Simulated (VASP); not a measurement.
# CoSi2 in VASP: a series of runs, part 2 of 2

VASP 6.6.1. The steps go on from the part before.

## 4. Work function, PBE

The input, INCAR:

```
SYSTEM = CoSi2
ALGO = Normal
DIPOL = 0.5 0.5 0.500
EDIFF = 1E-7
ENCUT = 520
GGA = PE
IDIPOL = 3
ISIF = 2
ISMEAR = 1
KPAR = 2
LASPH = .True.
LCHARG = .True.
LDIPOL = .True.
LREAL = .False.
LVACPOTAV = .True.
LVHAR = .True.
LWAVE = .False.
NELM = 100
PREC = Accurate
SIGMA = 0.1
```

The input, KPOINTS:

```
k-points
0
Gamma
  15 15 1
  0 0 0
```

The input, POSCAR:

```
CoSi2                                   
1.0
    3.8668983000      0.0000000000      0.0000000000
   -1.9334491000      3.3488322000      0.0000000000
    0.0000000000      0.0000000000     30.4797357100
  Si              Co            
     4     2
Direct
     0.6666669999999968    0.3333330000000032    0.4291145275154664
     0.0000000000000000    0.0000000000000000    0.4748336436539997
     0.3333340000000007    0.6666659999999993    0.5251663563460003
     0.6666669999999968    0.3333330000000032    0.5708854724845336
     0.3333340000000007    0.6666659999999993    0.4498849619612548
     0.0000000000000000    0.0000000000000000    0.5501150380387452
```

Potentials or basis: VASP PAW PBE potentials, release 64 (Si, Co).

The run is started by

```console
$ cat potpaw_PBE.64/Si/POTCAR potpaw_PBE.64/Co/POTCAR > POTCAR
$ mpirun -np 2 vasp_std > vasp.out
```

OUTCAR:

```text
SYSTEM = CoSi2
   EDIFF = 1E-7
   ENCUT = 520
   GGA = PE
   ISIF = 2
   ISMEAR = 1
   LASPH = .True.
   LREAL = .False.
   NELM = 100
   PREC = Accurate

 ion  position               nearest neighbor table
   1  0.667  0.333  0.429-   5 2.32   5 2.32   5 2.32   2 2.63   2 2.63   2 2.63
   2  0.000  0.000  0.475-   6 2.29   5 2.36   5 2.36   5 2.36   1 2.63   1 2.63   1 2.63   3 2.71
                             3 2.71   3 2.71
   3  0.333  0.667  0.525-   5 2.29   6 2.36   6 2.36   6 2.36   4 2.63   4 2.63   4 2.63   2 2.71
                             2 2.71   2 2.71
   4  0.667  0.333  0.571-   6 2.32   6 2.32   6 2.32   3 2.63   3 2.63   3 2.63
   5  0.333  0.667  0.450-   3 2.29   1 2.32   1 2.32   1 2.32   2 2.36   2 2.36   2 2.36
   6  0.000  0.000  0.550-   2 2.29   4 2.32   4 2.32   4 2.32   3 2.36   3 2.36   3 2.36

  LATTYP: Found a hexagonal cell.
 ALAT       =     3.8668983000
 C/A-ratio  =     7.8822180842

  Lattice vectors:

 A1 = (   3.8668983000,   0.0000000000,   0.0000000000)
 A2 = (  -1.9334491000,   3.3488322000,   0.0000000000)
 A3 = (   0.0000000000,   0.0000000000,  30.4797357100)

Analysis of symmetry for initial positions (statically):
=====================================================================
 Subroutine PRICEL returns:
 Original cell was already a primitive cell.

 Routine SETGRP: Setting up the symmetry group for a
 hexagonal supercell.

 Subroutine GETGRP returns: Found 12 space group operations
 (whereof  6 operations were pure point group operations)
 out of a pool of 24 trial point group operations.

The static configuration has the point symmetry C_3v.
 The point group associated with its full space group is D_3d.

Analysis of symmetry for dynamics (positions and initial velocities):
=====================================================================
 Subroutine PRICEL returns:
 Original cell was already a primitive cell.

 Routine SETGRP: Setting up the symmetry group for a
 hexagonal supercell.

[... 144 lines left out ...]
 non-spin polarized calculation
 Methfessel and Paxton  Order N= 1 SIGMA  =   0.10
  energy-cutoff  :      520.00
  volume of cell :      394.70
 maximum number of plane-waves:     10695
 NGX is ok and might be reduce to    30
   NGX = 15   NGY = 15   NGZ =113

 dipolmoment           0.000000      0.000000     -0.000000 electrons x Angstroem

 number of electron      33.9999992 magnetization

 dipolmoment           0.000000      0.000000      0.000000 electrons x Angstroem

 Free energy of the ion-electron system (eV)
  ---------------------------------------------------
  ext. energy  EPLUGINS =         0.00000000
  ---------------------------------------------------
  free energy    TOTEN  =       -36.29941909 eV

  energy without entropy =      -36.29712787  energy(sigma->0) =      -36.29865535

 E-fermi :  -2.1941     XC(G=0):  -2.9272

 val. band max:       -2.1998394244   @ k =   0.1333   0.0667   0.0000
 cond. band min:      -2.1823254750   @ k =   0.2000   0.1333   0.0000
 fundamental gap:      0.0175139494
 Fermi energy:        -2.1940856043

 k-point     1 :       0.0000    0.0000    0.0000
  band No.  band energies     occupation
      1     -14.4496      2.00000
      2     -12.4462      2.00000
      3      -8.8555      2.00000
      4      -5.8990      2.00000
      5      -5.8990      2.00000
      6      -5.6661      2.00000
[... 565 lines left out ...]
     20      -0.8203     -0.00000
     21       0.8885      0.00000

 [... further k-points ...]

------------------------ aborting loop because EDIFF is reached ----------------------------------------

 vacuum level on the upper side and lower side of the slab       (xc-potential included)        -0.092        -0.092

  FORCE on cell =-STRESS in cart. coord.  units (eV):
  Direction    XX          YY          ZZ          XY          YZ          ZX
  --------------------------------------------------------------------------------------
  -------------------------------------------------------------------------------------
  Total       -4.3165207     -4.3165208      0.0669928     -0.0000001     -0.0000000     -0.0000000
  in kB      -17.5217338    -17.5217342      0.2719390     -0.0000003     -0.0000000     -0.0000000
  external PRESSURE =     -11.5905097 kB  Pullay stress =       0.0000000 kB

 VOLUME and BASIS-vectors are now :
 -----------------------------------------------------------------------------
  energy-cutoff  :      520.00
  volume of cell :      394.70
      direct lattice vectors                 reciprocal lattice vectors
     3.866898300  0.000000000  0.000000000     0.258605198  0.149305775  0.000000000
    -1.933449100  3.348832200  0.000000000     0.000000000  0.298611558  0.000000000
     0.000000000  0.000000000 30.479735710     0.000000000  0.000000000  0.032808683

 POSITION                                       TOTAL-FORCE (eV/Angst)
 -----------------------------------------------------------------------------------
      1.93345      1.11628     13.07930        -0.000000      0.000000      0.025569
      0.00000      0.00000     14.47280         0.000000      0.000000     -0.080700
      0.00000      2.23255     16.00693        -0.000000     -0.000000      0.080700
      1.93345      1.11628     17.40044         0.000000     -0.000000     -0.025569
      0.00000      2.23255     13.71237         0.000000     -0.000000     -0.021126
      0.00000      0.00000     16.76736        -0.000000      0.000000      0.021126
 -----------------------------------------------------------------------------------
    total drift:                               -0.000086      0.000050      0.000483

  FREE ENERGIE OF THE ION-ELECTRON SYSTEM (eV)
  ---------------------------------------------------
  free  energy   TOTEN  =       -36.2994190909 eV

  energy  without entropy=      -36.2971278747  energy(sigma->0) =      -36.29865535

 vacuum level on the upper side and lower side of the slab         2.969         2.969
```

OSZICAR:

```text
N       E                     dE             d eps       ncg     rms          rms(c)
DAV:   1     0.219757288419E+03    0.21976E+03   -0.11698E+04  1134   0.121E+03
DAV:   2    -0.211661621718E+02   -0.24092E+03   -0.23386E+03  1394   0.296E+02
DAV:   3    -0.389771059484E+02   -0.17811E+02   -0.17528E+02  1328   0.101E+02
[... 20 lines left out ...]
DAV:  24    -0.362994176460E+02   -0.28478E-05   -0.70506E-08   825   0.299E-03    0.480E-04
DAV:  25    -0.362994185250E+02   -0.87900E-06   -0.14989E-08   687   0.121E-03    0.256E-04
DAV:  26    -0.362994189265E+02   -0.40152E-06   -0.65044E-09   672   0.532E-04    0.149E-04
DAV:  27    -0.362994190281E+02   -0.10156E-06   -0.22115E-09   587   0.714E-04    0.543E-05
DAV:  28    -0.362994190909E+02   -0.62780E-07   -0.13729E-09   602   0.232E-04
   1 F= -.36299419E+02 E0= -.36298655E+02  d E =-.229122E-02
```

Run time: 3 min. Hardware: 2 MPI ranks of AMD EPYC 9R14 (Zen 4), shared host; peak memory 0.58 GiB.

Results:

- Free energy: -36.2994 eV
- Largest force: 0.081 eV/Å
- Band gap on the k mesh: none (metal or under the smearing width)
- Work function of the upper face: 5.16 eV
- Work function of the lower face: 5.16 eV

Forces in eV/Å, atoms in the order of the input:
```
Si   0.000  0.000  0.026
Si   0.000  0.000 -0.081
Si   0.000  0.000  0.081
Si   0.000  0.000 -0.026
Co   0.000  0.000 -0.021
Co   0.000  0.000  0.021
```

Levels at points of the mesh, in eV from the Fermi level:
```csv
k point,band 15,band 16,band 17,band 18,band 19,band 20
"(0.00, 0.00, 0.00)",0.80,0.80,2.01,2.40,2.46,2.55
```

Spin polarisation is off, so any magnetic state and its effect on volume and gap are missing.

## 5. Overview

```tsv
level	k mesh	gap on the mesh (eV)	largest force (eV/Å)	work function (eV)
PBE	10 × 10 × 1	none	0.01	5.12
PBE+D3(BJ)	10 × 10 × 1	none	0.12	5.12
PBE	15 × 15 × 1	none	0.08	5.16
```

Alike in all rows: task work function; potentials or basis VASP PAW PBE potentials, release 64 (Si, Co); no spin polarisation; cell as given; cutoff (eV) 520; smearing methfessel-paxton 0.1 eV.

Every run on the cell as given and a fine mesh finds a metal.

Absolute energies hang on the potentials; compare differences alone.
